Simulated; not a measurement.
A Ga vacancy next to a N vacancy in wurtzite GaN, 94 atoms, charge 0

All numbers come from an electronic-structure code (PAW, plane waves, no spin–orbit coupling) at the single k point (¼, ¼, ¼) without its symmetry partners. The atoms were relaxed with PBEsol in a fixed cell; other functionals are single points on those atoms unless said otherwise. The valence top and gap of the host come from its small cell on a dense mesh, with the band extrema sought between the mesh points, lined up by the mean potential, PBEsol gap 1.87 eV, r²SCAN gap 2.35 eV.

Cell: a = 9.548 Å, b = 11.025 Å, c = 10.371 Å, α = 90.00°, β = 90.00°, γ = 90.00°.

Nearest atoms after relaxation, from the placed atom (for vacancies from the middle of the vacant sites): Ga at 2.36 Å, Ga at 2.37 Å, Ga at 2.38 Å, N at 2.58 Å, N at 2.60 Å, N at 2.63 Å, N at 3.28 Å, N at 3.29 Å.

Chemical potentials μ are those of reference phases of the elements at zero temperature by the same functional (the usual solids, diamond for C, grey Sn, and the molecules H2, N2, O2, F2, Cl2, Br2 and S8).

```csv
functional,E(defect) − E(host) − Σ nμ + q·E_VBM (eV),monopole (eV),alignment (eV),formation energy at E_F = VBM (eV),moment (μB),"wall time, shared host"
PBEsol,8.14,0.00,0.00,8.14,0 (no spin),10 s on NVIDIA GB200 (relaxation)
r²SCAN,8.69,0.00,0.00,8.69,0 (no spin),5 s on NVIDIA GB200
```

r²SCAN one-electron levels near the gap (the ten most localised at most), from the host's valence top:

```
level (eV)  spin  filling  atoms sharing it  element of the atom with most weight
     -0.28  both     2.00              58.0                                spread
     -0.02  both     2.00              15.6                                     N
      0.04  both     2.00              18.5                                     N
      0.18  both     0.00               8.4                                     N
```

The charge may sit partly in a band of the host, at the cell's one k point and not at the band edge; then the formation energy is too high and the charge correction doesn't apply as it stands.

The runs had no spin polarisation though PBEsol leaves holes or close levels at the Fermi level; a state of higher spin may be lower.

All elements are taken at their own reference at once; growth conditions shift these energies, within the limits that competing phases set.

One k point and a cell of this size can leave errors of several tenths of an eV in such numbers.
